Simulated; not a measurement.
ThAu₂Si₂ (ThCr2Si2-type structure)

The computed numbers are results of PBE, scalar-relativistic (no spin polarisation) in a plane-wave PAW code at 420 eV, 10×10×10 k-mesh, Gaussian smearing of 0.05 eV; PAW files: the program's generated set soft_2.

```cif
data_structure
_symmetry_space_group_name_H-M 'I4/mmm'
_symmetry_Int_Tables_number 139
_cell_length_a 4.3637
_cell_length_b 4.3637
_cell_length_c 10.1757
_cell_angle_alpha 90.000
_cell_angle_beta 90.000
_cell_angle_gamma 90.000
_cell_volume 193.76
loop_
_atom_site_label
_atom_site_type_symbol
_atom_site_symmetry_multiplicity
_atom_site_Wyckoff_symbol
_atom_site_fract_x
_atom_site_fract_y
_atom_site_fract_z
_atom_site_occupancy
Th1 Th 2 a 0.00000 0.00000 0.00000 1
Au1 Au 4 d 0.00000 0.50000 0.25000 1
Si1 Si 4 e 0.00000 0.00000 0.38607 1
```

The Crystallography Open Database holds a cell of this formula and space group, from which this one stands far in volume, proportions or bonds. The database's entry of this formula in the relaxed cell's space group, I4/mmm, has axes of 4.295 × 4.295 × 10.347 Å and 19.09 Å³/atom (1977), the relaxed one 4.364 × 4.364 × 10.176 Å and 19.38.

The cell above was scaled in volume, and shape and atoms were relaxed at each volume within its symmetry. Energies are counted from the cell above.

Cell and atoms are those of this level's equilibrium.

```csv
V (Å³/atom),ΔE (meV/atom),P from the stress (GPa)
18.310,25.55,8.14
18.601,13.09,5.65
18.988,3.15,2.66
19.376,0.00,0.00
19.763,2.96,-2.40
20.151,11.39,-4.52
20.732,32.93,-7.25
21.314,63.47,-9.51
```

Q: Do the energies and the pressures agree? Compare −ΔE/ΔV between neighbouring points (1 meV/Å³ = 0.1602 GPa) with the mean of their pressures.

A: 
| interval (Å³/atom) | −ΔE/ΔV (GPa) | mean P (GPa) |
| --- | --- | --- |
| 18.31 to 18.60 | 6.9 | 6.9 |
| 18.60 to 18.99 | 4.1 | 4.2 |
| 18.99 to 19.38 | 1.3 | 1.3 |
| 19.38 to 19.76 | -1.2 | -1.2 |
| 19.76 to 20.15 | -3.5 | -3.5 |
| 20.15 to 20.73 | -5.9 | -5.9 |
| 20.73 to 21.31 | -8.4 | -8.4 |
They differ by 0.05 GPa at most.

Q: What do the two routes give for V0, B0 and B0′?

A: A third-order Birch–Murnaghan fit of the energies: V0 = 19.37 Å³/atom, B0 = 126 GPa, B0′ = 4.8. A polynomial of P in ln V, with B = −dP/d ln V at P = 0: V0 = 19.37 Å³/atom, B0 = 126 GPa, B0′ = 4.7.

B0·V0 = 126.0 GPa × 19.37 Å³ = 15.23 eV/atom sets the scale: near the minimum ΔE ≈ ½ B0 V0 x², with x = V/V0 − 1, and a pressure of 1.3 GPa squeezes the volume by about 1 %. At the ends of the curve: x = −5.5 % predicts 22.9 meV/atom and the run gives 25.5; x = +10.0 % predicts 76.5 meV/atom and the run gives 63.5. The lopsidedness is anharmonic: atoms resist being pushed together more than being pulled apart.

No spin–orbit coupling, a notable omission for heavy elements. The run is a metal.

Wall time of the runs with 5 atoms in the input, where recorded: PBE fixed-volume relaxation (7 runs), 15 to 18 s each; PBE single point, 30 s. They ran on 4 threads of Arm Neoverse V2. Launch command: `dft run input.yaml --threads 4 --pin off --max-ram 8192MiB --backend cpu --events-out ev --progress --plain --runs-dir out`. The times give a sense of scale, and aren't a controlled comparison. The hosts were shared with other jobs. The program was a development build.
